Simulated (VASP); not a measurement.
The system is ZnAg2SnS4.

```
Zn Ag Sn S
1.0
    -2.85758    2.85758    5.45660
     2.85758   -2.85758    5.45660
     2.85758    2.85758   -5.45660
Zn Ag Sn S
1 2 1 4
Direct
  0.25000 0.75000 0.50000
  0.00000 0.00000 0.00000
  0.75000 0.25000 0.50000
  0.50000 0.50000 0.00000
  0.37215 0.86033 0.97409
  0.13967 0.11376 0.51182
  0.88624 0.39806 0.02591
  0.60194 0.62785 0.48818
```

The cell was built by a generator and needn't be a form met in nature.

Base run:

- Program: VASP 6.6.1
- Functional: PBEsol
- Potentials or basis: VASP PAW PBE potentials, release 64 (Zn, Ag, Sn_d, S)
- Cutoff: 520 eV
- k mesh: 4 × 4 × 4
- Occupations: gaussian, width 0.03 eV
- Spin: no spin polarisation

Its results: band gap on the k mesh 0.39 eV, direct; pressure 0.0 GPa; largest force 0.007 eV/Å.

**Question.** The run is repeated on the same cell with these changes: functional from PBEsol to HSE06; further incar settings from ALGO = Fast; EDIFF = 1e-07; NBANDS = 46 to ALGO = Normal; EDIFF = 1e-07; NBANDS = 46. What comes out?

**Answer.** Band gap on the k mesh 1.56 eV, direct; pressure 2.2 GPa; largest force 0.517 eV/Å.

Caveats: the PAW data sets were made with another functional, which shifts forces and pressure a little; spin-orbit coupling is left out, which moves the levels of the heavy elements.

Wall-clock times with 8 atoms in the input: PBEsol band structure, 57 s; HSE06 band structure, 77 min. They ran on 8 MPI ranks of Intel Xeon Platinum 8488C (Sapphire Rapids). Launch command: `mpirun -np 8 vasp_std > vasp.out`. Each time covers all that its run computed. The hosts were shared with other jobs, which can slow a run.
